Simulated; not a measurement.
**Stability of a relaxed cell of CsPt3**

Atoms and cell were relaxed at zero pressure (-11.8 % in volume from the start). The relaxed cell:

```
CELL_PARAMETERS angstrom
4.31092 0.00000 0.00000
0.00000 4.31092 0.00000
0.00000 0.00000 4.31092
ATOMIC_POSITIONS crystal
Cs 0.00000 0.00000 0.00000
Pt 0.00000 0.50000 0.50000
Pt 0.50000 0.00000 0.50000
Pt 0.50000 0.50000 0.00000
```

Space group Pm-3m (No. 221); conventional cell a = 4.311 Å, b = 4.311 Å, c = 4.311 Å, α = 90.00°, β = 90.00°, γ = 90.00°.

Method: r2SCAN, PAW datasets, plane waves to 500 eV, 8×8×8 Γ-centred mesh, fermi-dirac occupations of width 0.011 eV. Spin: none; no U, no spin-orbit coupling.

Problem. Where does it lie against the elements?

Solution. 0.930 eV an atom at 0 K against the elements' lowest computed crystals and the free molecules of gases, with no empirical correction.

Problem. Does it lie on the convex hull?

Solution. Among the phases that we computed and relaxed alike, the lowest mixture with other formulas is 62 % Pt + 38 % Cs$_{2}$Pt (shares of atoms). The cell lies 961 meV an atom above it, so it would gain by splitting into them.

The start was: a known structure type with other elements put in, at an estimated volume. An invented cell need not be a known compound.

Caveats: differences under 20 meV an atom lie within the error of meshes and cutoff; no moments were allowed, so a magnetic state may lie lower; the relaxation keeps the start's symmetry, so a distorted cell may lie lower; no spin-orbit coupling, which can move compounds of heavy elements by tens of meV.

Run time: the run behind this (4 atoms in its input) needed 31 s (wall time) on 2 threads of Intel Xeon 6975P-C (Granite Rapids). Command: `dft run input.yaml --threads 2 --pin off --max-ram 3584MiB --backend cpu --events-out ev --progress --plain --runs-dir out`. The host was shared with other jobs. The program was a development build.
